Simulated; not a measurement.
## A Si vacancy next to a Si vacancy in diamond Si, 126 atoms, charge −3

All numbers come from an electronic-structure code (PAW, plane waves, no spin–orbit coupling) at the single k point (¼, ¼, ¼) without its symmetry partners. The atoms were relaxed with PBEsol in a fixed cell; other functionals are single points on those atoms unless said otherwise. The valence top and gap of the host come from its small cell on a dense mesh, with the band extrema sought between the mesh points, lined up by the mean potential, PBEsol gap 0.46 eV, r²SCAN gap 0.76 eV. The charge correction uses an assumed dielectric constant of 11.7.

Cell: a = 15.366 Å, b = 15.366 Å, c = 15.366 Å, α = 60.00°, β = 60.00°, γ = 60.00°.

Nearest atoms after relaxation, from the placed atom (for vacancies from the middle of the vacant sites): Si at 2.73 Å, Si at 2.73 Å, Si at 2.74 Å, Si at 2.74 Å, Si at 2.75 Å, Si at 2.75 Å.

Chemical potentials μ are those of reference phases of the elements at zero temperature by the same functional (the usual solids, diamond for C, grey Sn, and the molecules H2, N2, O2, F2, Cl2, Br2 and S8).

```
functional  E(defect) − E(host) − Σ nμ + q·E_VBM (eV)  monopole (eV)  alignment (eV)  formation energy at E_F = VBM (eV)         moment (μB)            wall time, shared host
    PBEsol                                       5.60           1.17            0.30                                7.07                 0.0  24 s on NVIDIA H100 (relaxation)
    r²SCAN                                       6.68           1.17            0.31                                8.16  0.5 (absolute 3.8)               32 s on NVIDIA H100
```

r²SCAN one-electron levels near the gap (the ten most localised at most), from the host's valence top, not corrected for the charge's images:

```csv
level (eV),spin,filling,atoms sharing it,element of the atom with most weight
0.31,up,1.00,12.5,Si
0.31,down,1.00,12.5,Si
0.32,up,1.00,12.6,Si
0.32,down,1.00,12.6,Si
0.88,up,0.37,124.0,spread
0.92,up,0.01,118.1,spread
0.92,down,0.01,118.1,spread
1.04,up,0.00,14.3,Si
1.05,down,0.00,14.3,Si
1.05,up,0.00,14.5,Si
```

The charge may sit partly in a band of the host, at the cell's one k point and not at the band edge; then the formation energy is too high and the charge correction doesn't apply as it stands.

One k point and a cell of this size can leave errors of several tenths of an eV in such numbers.

The calculation describes a doubly negative divacancy plus an electron in the host's conduction states, rather than a triply negative defect. The four filled localised levels, at 0.31 to 0.32 eV, lie near the middle of the r²SCAN gap and hold the electrons of the dangling-bond combinations. The next localised levels are empty and appear above spread host states, so the last electron probably finds no room on the defect. This agrees with the known chemistry of the divacancy, which binds at most two extra electrons.

The r²SCAN absolute moment of 3.8 μB against a net 0.5 μB shows largely cancelling spin densities, perhaps on dangling bonds at opposite ends of the void. The doubly negative core is normally regarded as spin-paired, so this polarisation may reflect the functional's tendency to overstate exchange splitting, which would also push filled and empty defect levels apart. Without the neighbouring charge states, the results give no acceptor transition level.
